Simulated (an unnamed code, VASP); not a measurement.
# WS2: VASP beside the unnamed code

```
W S
1.0
     3.39007    0.00000    0.00000
    -1.69503    2.93589    0.00000
     0.00000    0.00000   32.00000
W S
1 2
Direct
  0.00000 0.00000 0.50000
  0.33333 0.66667 0.54604
  0.66667 0.33333 0.45396
```

Change from the starting cell: biaxial strain +0.070, atoms relaxed.

Alike in both runs: functional PBE; dispersion D3(BJ); k mesh 15 × 15 × 1; occupations gaussian, width 0.1 eV; no spin polarisation.

The unnamed code relaxed the structure, and its values are those at the end. VASP's run is a single point on that final structure, the one shown.

|  | VASP | unnamed code |
| --- | --- | --- |
| version | VASP 6.6.1 | unnamed code |
| potentials or method | VASP PAW PBE potentials, release 64 (W_sv, S) | scalar-relativistic, plane waves, PAW |
| plane-wave cutoff (eV) | 520 | 420 |
| valence electrons in the cell | 26 | 26 |

|  | VASP | unnamed code | unnamed code less VASP |
| --- | --- | --- | --- |
| gap on the k mesh at the Fermi level (eV) | none | none | - |
| work function, face that differs most (eV) | 4.98 | 5.01 | +0.030 |

A gap of «none» marks a metal or a gap that the smearing closes. The unnamed code warned: «stress_scf_threshold_loose».

Spin-orbit coupling is left out, which matters for the levels of W.
